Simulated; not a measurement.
The calculation used DFT PBE, scalar-relativistic, plane waves, PAW. All cells share a 420 eV cutoff and Γ-centred k meshes spaced at most about 0.3 Å⁻¹ (about 0.25 or finer for metals, 2π included). No spin polarisation.

Each guess is relaxed in cell and atoms at zero pressure, on a coarse mesh first where it starts far from rest and then on a converged one. The steps can't lower the symmetry of the start, but it can rise. Energies are static (0 K, no zero-point motion).

Two unrelaxed guesses for MgHgBr3:

A.

```
CELL_PARAMETERS angstrom
5.40640 0.00000 0.00000
-2.70320 4.68208 0.00000
0.00000 0.00000 7.02120
ATOMIC_POSITIONS crystal
Mg 0.00000 0.00000 0.50000
Hg 0.00000 0.00000 0.00000
Br 0.35683 0.00000 0.00000
Br 0.00000 0.35683 0.00000
Br 0.64317 0.64317 0.00000
```

B.

```
CELL_PARAMETERS angstrom
2.80010 1.61664 5.42636
-2.80010 1.61664 5.42636
0.00000 -3.23328 5.42636
ATOMIC_POSITIONS crystal
Mg 0.50000 0.50000 0.50000
Hg 0.00000 0.00000 0.00000
Br 0.50000 0.50000 0.00000
Br 0.00000 0.50000 0.50000
Br 0.50000 0.00000 0.50000
```

Problem. Where do they end, and which end is lower?

Solution. B ends lower, by 0.58 eV/atom. A: P-62m at 35.5 Å³/atom → P-62m at 55.2 Å³/atom; B: R-3m at 29.5 Å³/atom → Pm-3m (cubic perovskite type) at 29.7 Å³/atom. Counting Br atoms around Hg and Mg (those within 1.25 times the shortest such distance or 1.15 times the sum of covalent radii; the shortest distance is added where it is long for a bond), the end of A has Mg 6 from 3.7 Å, Hg 3 and the end of B has Mg 6, Hg 12 from 3.7 Å. End of A. Conventional cell: a = 7.667 Å, c = 5.423 Å. Mg is surrounded by 2 Hg at 2.71 Å; Hg has 3 Br at 2.58 Å and 2 Mg at 2.71 Å; Br is surrounded by 1 Hg at 2.58 Å. End of B. Conventional cell: a = 5.295 Å. Mg is surrounded by 6 Br at 2.65 Å; Hg is surrounded by 12 Br at 3.74 Å (long contacts); around Br lie 2 Mg at 2.65 Å, 4 Hg at 3.74 Å and 8 Br at 3.74 Å.

Ends held by symmetry can be saddle points. Weakly bound directions are ill-defined at this level, which has no dispersion term (P-62m), and this can change margins and order among such cells. These runs have no spin–orbit coupling, which can matter for Hg. In Pm-3m, P-62m an odd number of electrons in the primitive cell allows no gap without spin; a larger cell or a magnetic state could open one.
